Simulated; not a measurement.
**A strain series on PbI₂ (CdI2 type): uniaxial along x, other directions held**

PbI₂ (CdI2 type), relaxed with r2SCAN+rVV10, then strained (uniaxial along x, other directions held; changes of length per length, axes as in the cell below) with the atoms relaxed again within the symmetry that is left. The symmetry is P-3m1 (No. 164, trigonal); conventional cell a = 4.564 Å, c = 7.048 Å, 42.38 Å³ an atom. Pb has 6 I at 3.24 Å; I has 3 Pb at 3.24 Å. The values are computed, spin-unpolarised, and not measurements.

```yaml
crystal:
  lattice:
    - [4.56408, 0.00000, 0.00000]
    - [-2.28204, 3.95261, 0.00000]
    - [0.00000, 0.00000, 7.04751]
  atoms:
    - { symbol: Pb, position: [0.00000, 0.00000, 0.00000] }
    - { symbol: I, position: [0.33333, 0.66667, 0.26671] }
    - { symbol: I, position: [0.66667, 0.33333, 0.73329] }
```

Gaps are the least over each mesh (PBE 6×6×4, r2SCAN 6×6×4 when unstrained) and the special points, which keep their unstrained names.

```
strain (%)  gap, PBE (eV)  gap, r2SCAN (eV)  edges, r2SCAN
      -3.0          2.189             2.586              A
       0.0          2.231             2.626              A
     +1.65          2.241             2.633              A
```

Question: Estimate the row for a strain of -1.0 %.

Answer:
```
strain (%)  gap, PBE (eV)  gap, r2SCAN (eV)  edges, r2SCAN
      -1.0          2.220             2.617              A
```

Between zero and the nearest strains the slope of the r2SCAN gap against strain is +0.009 eV per percent for negative and +0.004 for positive strain.

Spin-orbit coupling is left out; in compounds of Pb, Bi, Tl or Hg it can lower a gap by up to about 1 eV, split its edges or invert the bands.

Wall time of the runs with 3 atoms in the input: PBE single point (4 runs), 2.9 to 10 s each; r2SCAN single point (4 runs), 6.2 to 22 s each. They ran on 2 to 4 threads of Arm Neoverse N1 or Arm Neoverse V2 (where recorded). Launch command of the longest: `dft run input.yaml --threads 2 --pin off --max-ram 2211MiB --backend cpu --events-out ev --progress --plain --runs-dir out`. This isn't a like-for-like benchmark. Some hosts were shared with other jobs. The program was a development build.
